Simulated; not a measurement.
**YbZnSn: input and output**

input.yaml

```yaml
crystal:
  lattice:
    - [2.286472, 4.026218, 0.020793]
    - [-2.302615, 4.035539, 0.018864]
    - [0.003102, 0.03682, 7.452451]
  atoms:
    - { symbol: Zn, position: [0.064266, 0.95039, 0.248321] }
    - { symbol: Yb, position: [0.961197, 0.022134, 0.749528] }
    - { symbol: Zn, position: [0.309195, 0.344571, 0.068863] }
    - { symbol: Yb, position: [0.641482, 0.705112, 0.574925] }
    - { symbol: Sn, position: [0.307082, 0.329642, 0.482839] }
    - { symbol: Sn, position: [0.691049, 0.629871, 0.977278] }
kpoints:
  mp_grid: { grid: [5, 5, 3], shift: [0.5, 0.5, 0.0] }
magnetization:
  spin_polarized: false
scf:
  occupations: { method: fermi_dirac, width: 0.1467 }
  lower_state_search: "off"
  max_iter: 200
hamiltonian:
  pseudopotentials: { kind: paw }
  xc: pbe
basis:
  ecutwfc: 420
  fft_grid_basis: typed
output:
  forces: true
  stress: true
  eigenvalues: true
  bader: true
  populations: true
  elf: true
  write_potential: true
  volumetric_format: npy
  dos:
    e_range: [-12, 8]
    de: 0.05
    projected: { site_lists: { Sn: [Sn], Yb: [Yb], Zn: [Zn] } }
checkpoint:
  read: saved_state
```

The saved state is an earlier solution for the same cell, perhaps on another mesh. 

Output (shortened):

```
SCF iter   1: F=—  Δρ=1.24e-3  dr2=2.10e-3
SCF iter   2: F=—  Δρ=6.45e-4  dr2=6.72e-4
SCF iter   3: F=—  Δρ=1.61e-4  dr2=5.06e-5
SCF iter   4: F=—  Δρ=1.36e-4  dr2=2.02e-5
SCF iter   5: F=—  Δρ=4.86e-5  dr2=4.75e-6
SCF iter   6: F=—  Δρ=2.25e-5  dr2=1.41e-6
SCF iter   7: F=—  Δρ=1.06e-5  dr2=3.73e-7
SCF iter   8: F=—  Δρ=1.07e-5  dr2=1.65e-7
SCF iter   9: F=-46275.7599 eV  Δρ=3.69e-6  dr2=3.36e-8
Free energy (F): -46275.7599 eV
Harris-Foulkes:  -46275.7599 eV  (|F-HF|=3.17e-8)
Internal energy: -46275.3957 eV  (E = F + TS)
E sigma→0 (E₀):  -46275.5778 eV
Entropy (-TS):   -0.3642 eV (-60.702 meV/atom)
Fermi energy:    12.3273 eV
--- Forces (eV/Å), atoms counted from 1 ---
  atom   1  Zn    -0.0794    -0.0229     0.2820
  atom   2  Yb     0.4800    -0.0063     1.1204
  atom   3  Zn     0.8838     0.2414     0.2519
  atom   4  Yb     1.2237    -1.8508    -1.1195
  atom   5  Sn    -1.1565     1.8365    -1.2936
  atom   6  Sn    -1.3516    -0.1980     0.7589
--- Stress (GPa, compression-positive) ---
       15.5211      -1.1579       0.5621
       -1.1579       8.4674      -0.2018
        0.5621      -0.2018       1.1691
  P = ⅓ Tr σ = 8.3858 GPa (83.858 kbar)
--- Bader charges: 6 sites ---
  site symbol  charge [e]  shift [e]
     0     Zn      0.0640     0.0000
     1     Yb      1.0295     0.0000
     2     Zn     -0.0378     0.0011
     3     Yb      0.8251     0.0001
     4     Sn     -1.1228     0.0001
     5     Sn     -0.7579     0.0011
```

Origin: a cell with a point defect, so it need not be a known compound. Caveats: no spin polarisation, so a magnetic state may lie lower; the k mesh is coarse if the cell is a metal; atoms or cell far from equilibrium; f levels without a U or exact exchange are poorly placed.

Run time: the run behind this (6 atoms in its input) needed 1.9 min on 2 threads (processor not recorded). The program was a development build.
